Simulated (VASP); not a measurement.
InGaAs2, 16 atoms in the cell. Symmetry: Ima2, No. 46, orthorhombic system. Conventional cell: a = 8.287 Å, b = 8.287 Å, c = 11.720 Å, α = 90.00°, β = 90.00°, γ = 90.00°. Around In (site symmetry m) lie 4 As at 2.54 Å. In (site symmetry 2) has 4 As at 2.54 Å as nearest neighbours. Ga (site symmetry 2) is surrounded by 4 As at 2.54 Å. Ga (site symmetry m) has 4 As at 2.54 Å as nearest neighbours. As (site symmetry 1) has 2 In at 2.54 Å and 2 Ga at 2.54 Å as nearest neighbours. Around As (site symmetry m) lie 1 In at 2.54 Å and 3 Ga at 2.54 Å. As (site symmetry m) has 3 In at 2.54 Å and 1 Ga at 2.54 Å as nearest neighbours. The cell comes from a database or a generator and needn't be the stable form of this composition.

| Quantity | Value |
| --- | --- |
| Program | VASP 6.6.1 |
| Task | relaxation of cell and atoms |
| Functional | LDA |
| Potentials or basis | VASP PAW LDA potentials, release 64 (In_d, Ga_d, As) |
| Cutoff | 520 eV |
| k mesh | 4 × 4 × 4 |
| Occupations | gaussian, width 0.03 eV |
| Spin | no spin polarisation |
| Further INCAR settings | ALGO = Normal; EDIFF = 1e-06; IBRION = 2; EDIFFG = -0.01; NSW = 60; ISIF = 3 |

Potentials or basis: VASP PAW LDA potentials, release 64 (In_d, Ga_d, As).

Run with:

```console
$ cat potpaw_LDA.64/In_d/POTCAR potpaw_LDA.64/Ga_d/POTCAR potpaw_LDA.64/As/POTCAR > POTCAR
$ mpirun -np 1 vasp_std > vasp.out
```

Hardware: 1 thread of AMD EPYC 9R45 96-Core Processor (Zen 5), on a shared host.

How long does it take, and how much memory?

Run time: 52 min on 1 thread of AMD EPYC 9R45 96-Core Processor (Zen 5), on a shared host, peak memory 0.74 GiB. Counts: scf iterations 69, k points 18, ion steps 9.
